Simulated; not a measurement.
**From Mg3O2 to Mg3S2**

All numbers below come from an electronic-structure code, DFT PBE, scalar-relativistic, plane waves, PAW. All cells share a 420 eV cutoff and Γ-centred k meshes spaced at most about 0.3 Å⁻¹ (about 0.25 or finer for metals, 2π included). No spin polarisation.

Energies over the elements count from the elements' standard structures at the same level (O₂ as a molecule), with no fitted energy shifts.

Mg3O2 in the anti-tetradymite type (R-3m (No. 166); invented) has a = 3.058 Å, c = 22.389 Å, 12.09 Å³/atom, shortest distance 2.14 Å (Mg–O), formation energy -2.01 eV/atom, no gap on its mesh:

Space group R-3m:H (No. 166). a = 3.058 Å, b = 3.058 Å, c = 22.389 Å, α = 90.00°, β = 90.00°, γ = 120.00°
```tsv
atom	site	symmetry	x	y	z
Mg	6c	3m	0.3333	0.6667	0.8898
Mg	3a	-3m	0.0000	0.0000	0.0000
O	6c	3m	0.6667	0.3333	0.9457
```

Task: The element S takes the place of O, and the cell is relaxed in the same type. What changes?

Result: Mg3S2 (invented) has a = 3.661 Å, c = 25.730 Å, 19.91 Å³/atom, shortest distance 2.60 Å (Mg–S), formation energy -1.06 eV/atom, a gap of 0.14 eV on its mesh. The volume per atom changes by +64.7 % and the formation energy by +0.94 eV/atom (from unrounded values). The gap opens. The covalent radius goes from 0.66 Å (O) to 1.05 Å (S), a change of +0.39 Å, and the nearest contact of that site goes from 2.14 Å (O–Mg) to 2.60 Å (S–Mg); the electronegativity goes from 3.44 to 2.58.

```
CELL_PARAMETERS angstrom
1.83049 1.05683 8.57661
-1.83049 1.05683 8.57661
0.00000 -2.11366 8.57661
ATOMIC_POSITIONS crystal
Mg 0.00000 0.00000 0.00000
Mg 0.21537 0.21537 0.21537
Mg 0.78463 0.78463 0.78463
S 0.39249 0.39249 0.39249
S 0.60751 0.60751 0.60751
```

Kohn–Sham gaps at this level usually fall short of measured ones. The reference form of S is held partly by dispersion forces, which this level lacks. Small gaps are read on the mesh alone, which can miss the band edge. A negative formation energy doesn't yet make a cell stable against other compositions.

Replacing O with S expands the lattice and weakens its binding relative to the elements, from -2.01 to -1.06 eV/atom. The larger, less electronegative sulfide ion lengthens the Mg–anion contacts and lowers the electrostatic gain from charge transfer. The coordinates show that the expansion lies within the slabs, while the spacing between facing Mg layers hardly changes.

Neither compound is a normal-valence salt: with Mg²⁺ and divalent anions, two electrons per formula unit are left over. They probably occupy Mg-derived or interstitial states between the facing Mg layers. Because their number is even, a gap is allowed but not guaranteed. The wider in-plane Mg–Mg spacing in the sulfide probably narrows these bands enough to part them, so the 0.14 eV gap would not be the wide anion-p to Mg-s gap of MgS. It suggests a system near the semimetal–semiconductor border rather than a robust insulator. Telling Mg–Mg bonding from electride character would require the charge density of the occupied states.
